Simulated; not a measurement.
GePd:

```
CELL_PARAMETERS angstrom
3.17167 0.00000 0.00000
0.00000 3.17167 0.00000
0.00000 0.00000 3.17167
ATOMIC_POSITIONS crystal
Ge 0.00000 0.00000 0.00000
Pd 0.50000 0.50000 0.50000
```

The cell was built by a generator and needn't be a form met in nature.

Base run:

```yaml
Program: an electronic-structure code
Functional: revPBE
Potentials_or_basis: built-in PAW
Cutoff: "420 eV (not typed: the program's choice for these potentials)"
k_mesh: 8 × 8 × 8
Occupations: fermi-dirac, width 0.05 eV
Spin: no spin polarisation
```

Its results: band gap on the k mesh none (metal or under the smearing width); pressure 2.5 GPa.

Problem. After a change of settings the same cell gave: band gap on the k mesh none (metal or under the smearing width); pressure -9.6 GPa. Which change was it?
A. functional from revPBE to BLYP
B. functional from revPBE to PBEsol
C. functional from revPBE to RPBE
D. functional from revPBE to LDA

Solution. D.

LDA binds more tightly than revPBE, so the same cell stands under less pressure.

Caveats: the PAW data sets come from PBE, with cores solved anew for the run's functional, which leaves a small shift of forces and pressure.

Runs at the PBE level aren't shown here.

Wall-clock times with 2 atoms in the input: PBEsol band structure, 1.3 s; RPBE band structure, 1.3 s; BLYP band structure, 1.4 s; LDA band structure, 1.6 s; revPBE band structure, 1.6 s. They ran on 2 threads of Arm Neoverse V2. Each time covers all that its run computed. The hosts were shared, so the times are rough. The program was a development build.
